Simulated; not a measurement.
## Hg3TeP3: competing structures

These are results of DFT PBE, scalar-relativistic, plane waves, PAW, not measurements. All cells share a 420 eV cutoff and Γ-centred k meshes spaced at most about 0.3 Å⁻¹ (about 0.25 or finer for metals, 2π included). No spin polarisation.

The zero of energy is the elements' standard structures at the same level; no fitted shifts are applied. The references include black phosphorus and crystalline Hg.

Temperature and zero-point effects are left out. The comparison covers the computed candidates alone. The k mesh leaves some 4 meV/atom of noise in the energy of each metallic cell. Weakly bound directions are ill-defined at this level, which has no dispersion term (P3m1), and this can change margins and order among such cells. Spin–orbit coupling, which can matter for Hg and Te, is left out. In Pm, I4mm, P3m1 an odd number of electrons in the primitive cell allows no gap without spin; a larger cell or a magnetic state could open one. The reference forms of P and Te are held partly by dispersion forces, which this level lacks.

Invented guesses were relaxed alike, and ends that match in structure were merged. ΔE counts from the first row. Coordination counts P or Te atoms around Hg (for each partner element, those within 1.25 times its shortest distance or 1.15 times the sum of covalent radii, where it is the nearest in units of that sum or under 1.3; the shortest distance is added where it exceeds 1.18 times the sum of covalent radii; a slash parts the counts of unlike sites). The ends were matched against large subsets of the Crystallography Open Database and the Materials Project, so a missing match doesn't prove that a structure is unreported.

| # | reached from | type and space group | atoms | Å³/atom | coordination | ΔE (meV/atom) | gap on mesh (eV) | in databases |
| --- | --- | --- | --- | --- | --- | --- | --- | --- |
| 1 | Zn3PBr3 type (Pm) | Pm (No. 6) | 7 | 25.9 | Hg 2/3/4 | 0 | 0.00 | no match |
| 2 | random cell | I4mm (No. 107) | 7 | 27.8 | Hg 3/5 | 174 | 0.00 | no match |
| 3 | random cell | P3m1 (No. 156) | 7 | 29.4 | Hg 2 from 3.5 Å | 174 | 0.00 | no match |

The lowest: Space group Pm (No. 6), monoclinic, a = 6.923 Å, b = 3.312 Å, c = 7.933 Å, β = 94.5°. Around Hg on its first site lie 1 P at 2.73 Å, 2 Hg at 2.89 Å, 2 Te at 3.22 Å and 2 Hg at 3.31 Å; Hg on its second site has 1 P at 2.61 Å, 2 Hg at 2.89 Å, 1 Te at 3.02 Å and 2 Hg at 3.31 Å; Hg on its third site is surrounded by 3 P at 2.65–2.67 Å and 1 Te at 2.83 Å; Te is surrounded by 1 Hg at 2.83 Å, 1 Hg at 3.02 Å, 2 Hg at 3.22 Å and 2 Te at 3.31 Å; P on its first site has 1 P at 2.19 Å and 2 Hg at 2.67 Å; 2 more sites not described. Its energy over the elements is +0.09 eV/atom. The separate elements lie lower, so it is unstable against them. An observed structure of this formula, if there is one, may be missing.

Space group Pm (No. 6). a = 6.923 Å, b = 3.312 Å, c = 7.933 Å, α = 90.00°, β = 94.50°, γ = 90.00°
```csv
atom,site,symmetry,x,y,z
Hg,1a,m,0.4389,0.0000,0.4057
Hg,1b,m,0.2360,0.5000,0.6326
Hg,1b,m,0.8773,0.5000,0.0924
Te,1b,m,0.8386,0.5000,0.4453
P,1a,m,0.6511,0.0000,0.8998
P,1b,m,0.2162,0.5000,0.9598
P,1a,m,0.4085,0.0000,0.0603
```

The second: Space group I4mm (No. 107), tetragonal, a = 4.962 Å, c = 15.785 Å. Hg on a site of symmetry 2mm has 1 P at 2.53 Å and 2 Te at 2.99 Å; Hg on a site of symmetry 4mm has 4 P at 2.56 Å and 1 Te at 3.08 Å; Te is surrounded by 5 Hg at 2.99–3.08 Å; around P on a site of symmetry 4mm lie 4 P at 2.52 Å; 1 more site not described. Counting P or Te atoms around Hg, the first has Hg 2/3/4 and the second has Hg 3/5. The first holds P–P chains (shortest 2.19 Å); in the second the shortest P–P distance is 2.52 Å, near bonding range too. Cells relaxed within their symmetry can be saddle points.

```cif
data_structure
_symmetry_space_group_name_H-M 'I4mm'
_symmetry_Int_Tables_number 107
_cell_length_a 4.9622
_cell_length_b 4.9622
_cell_length_c 15.7850
_cell_angle_alpha 90.000
_cell_angle_beta 90.000
_cell_angle_gamma 90.000
_cell_volume 388.68
loop_
_atom_site_label
_atom_site_type_symbol
_atom_site_symmetry_multiplicity
_atom_site_Wyckoff_symbol
_atom_site_fract_x
_atom_site_fract_y
_atom_site_fract_z
_atom_site_occupancy
Hg1 Hg 4 b 0.50000 0.00000 0.47683 1
Hg2 Hg 2 a 0.00000 0.00000 0.27776 1
Te1 Te 2 a 0.00000 0.00000 0.08255 1
P1 P 2 a 0.50000 0.50000 0.28990 1
P2 P 4 b 0.50000 0.00000 0.31655 1
```

Some types were kept out of the candidates beforehand, so the set may lack a known form.
